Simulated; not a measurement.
The calculation used DFT PBE, scalar-relativistic, plane waves, PAW. All cells share a 420 eV cutoff and Γ-centred k meshes spaced about 0.3 Å⁻¹ or finer (0.25 for metals, 2π included). No spin polarisation in the final relaxations.

These are static total energies at zero pressure. All come from trial cells, and lower structures may exist.

**Question.** Order these relaxed structures of HfZr4Ge3 by energy, lowest first, with the energy over the lowest of them.
A.

```cif
data_structure
_symmetry_space_group_name_H-M 'I4/mcm'
_symmetry_Int_Tables_number 140
_cell_length_a 10.7409
_cell_length_b 10.7409
_cell_length_c 5.4448
_cell_angle_alpha 90.000
_cell_angle_beta 90.000
_cell_angle_gamma 90.000
_cell_volume 628.14
loop_
_atom_site_label
_atom_site_type_symbol
_atom_site_symmetry_multiplicity
_atom_site_Wyckoff_symbol
_atom_site_fract_x
_atom_site_fract_y
_atom_site_fract_z
_atom_site_occupancy
Zr1 Zr 16 k 0.08018 0.21623 0.00000 1
Hf1 Hf 4 b 0.00000 0.50000 0.25000 1
Ge1 Ge 4 a 0.00000 0.00000 0.75000 1
Ge2 Ge 8 h 0.83960 0.33960 0.00000 1
```

B.

```cif
data_structure
_symmetry_space_group_name_H-M 'P6_322'
_symmetry_Int_Tables_number 182
_cell_length_a 8.0721
_cell_length_b 8.0721
_cell_length_c 5.6229
_cell_angle_alpha 90.000
_cell_angle_beta 90.000
_cell_angle_gamma 120.000
_cell_volume 317.29
loop_
_atom_site_label
_atom_site_type_symbol
_atom_site_symmetry_multiplicity
_atom_site_Wyckoff_symbol
_atom_site_fract_x
_atom_site_fract_y
_atom_site_fract_z
_atom_site_occupancy
Zr1 Zr 6 g 0.74671 0.74671 0.00000 1
Zr2 Zr 2 d 0.66667 0.33333 0.25000 1
Hf1 Hf 2 c 0.66667 0.33333 0.75000 1
Ge1 Ge 6 g 0.00000 0.61067 0.00000 1
```

C.

```cif
data_structure
_symmetry_space_group_name_H-M 'I4/mcm'
_symmetry_Int_Tables_number 140
_cell_length_a 7.0814
_cell_length_b 7.0814
_cell_length_c 12.6004
_cell_angle_alpha 90.000
_cell_angle_beta 90.000
_cell_angle_gamma 90.000
_cell_volume 631.87
loop_
_atom_site_label
_atom_site_type_symbol
_atom_site_symmetry_multiplicity
_atom_site_Wyckoff_symbol
_atom_site_fract_x
_atom_site_fract_y
_atom_site_fract_z
_atom_site_occupancy
Zr1 Zr 16 l 0.83900 0.33900 0.15089 1
Hf1 Hf 4 c 0.50000 0.50000 0.00000 1
Ge1 Ge 8 h 0.13709 0.36291 0.00000 1
Ge2 Ge 4 a 0.50000 0.50000 0.25000 1
```

**Answer.** B (0 meV/atom), A (39 meV/atom), C (53 meV/atom). Forms: B P6_322; A I4/mcm; C I4/mcm. Counting Ge atoms around Hf and Zr (those within 1.25 times the shortest such distance or 1.15 times the sum of covalent radii; a plus sign parts nearer from farther groups; a slash parts the counts of unlike sites): B has Hf 6, Zr 5/6; A has Hf 4, Zr 6; C has Hf 4+2, Zr 5.

The k mesh leaves some 4 meV/atom of noise in the energy of each metallic cell. Spin–orbit coupling, which can matter for Hf, is left out. Cells relaxed within their symmetry can be saddle points. Some types were kept out of the candidates beforehand, so the set may lack a known form.

Time and hardware: 6 of the runs behind this (PBE cell relaxation; inputs of 16 atoms) took 2.3 to 10 min of wall time each (median 3.9 min), on one thread of Intel Xeon Platinum 8488C (Sapphire Rapids). Launch command: `dft run input.yaml --threads 1 --pin off --max-ram 2560MiB --backend cpu --events-out ev --progress --plain --runs-dir out`. The hosts were shared, and the program was a development build.
